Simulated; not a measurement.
The elements of this relaxed trial crystal are hidden behind letters.

```
lattice vectors (Å)
   2.3739   -7.0043    0.0000
   2.3739    7.0043    0.0000
   0.0000    0.0000    4.7009
fractional positions
X 0.5000 0.5000 0.5000
Z 0.0000 0.0000 0.0000
Z 0.6590 0.3410 0.0000
Z 0.8414 0.1586 0.5000
Z 0.1586 0.8414 0.5000
Z 0.3410 0.6590 0.0000
```

Computed with DFT PBE, scalar-relativistic, plane waves, PAW. Plane waves to 420 eV, an 8×8×8 mesh through Γ for the 6-atom cell and 0.10 eV Gaussian smearing; no spin polarisation.

* Space group: Cmmm (No. 65)
* Conventional cell: a = 4.748 Å, b = 14.009 Å, c = 4.701 Å
* Volume per atom: 26.05 Å³
* Density: 6.60 g/cm³
* Energy over the elements: +0.22 eV/atom
* Gap on the 8×8×8 mesh of the 6-atom cell: 0 eV (a metal)

Energies are uncorrected and count from the elements' standard states at the same level.

Question: X is a p-block element of period 3 and Z is a p-block element of period 5. Which elements are they?

Answer: X = Si, Z = Sn, so the formula is SiSn5. Density times volume gives a mean mass of 6.60 × 26.05/1.6605 = 103.5 u per atom, and this set has 103.6 u. Si is surrounded by 12 Sn at 3.24–3.34 Å; around Sn on a site of symmetry mmm lie 8 Sn at 3.23–3.26 Å and 4 Si at 3.34 Å; around Sn on a site of symmetry m2m lie 2 Si at 3.24 Å and 10 Sn at 3.26–3.48 Å; 1 more site not described. Other sets within the hints have nearly the same mass, so mass alone doesn't settle it; this one was computed.

Symmetry constrained the relaxation, so the result can be a saddle point. Another cell of SiSn5 relaxed alike, in P6/mmm, lies 18 meV/atom lower, so this cell isn't the stable form at this level.

Wall times with 6 atoms in the input, where recorded: PBE single point, 4.2 s; PBE cell relaxation (2 runs), 40 s to 2 min each. They ran on one thread of Intel Xeon 6975P-C (Granite Rapids). Launch command: `dft run input.yaml --threads 1 --pin off --max-ram 2560MiB --backend cpu --events-out ev --progress --plain --runs-dir out`. Each time covers all that its run computed. The hosts were shared, so the times are rough. The program was a development build.
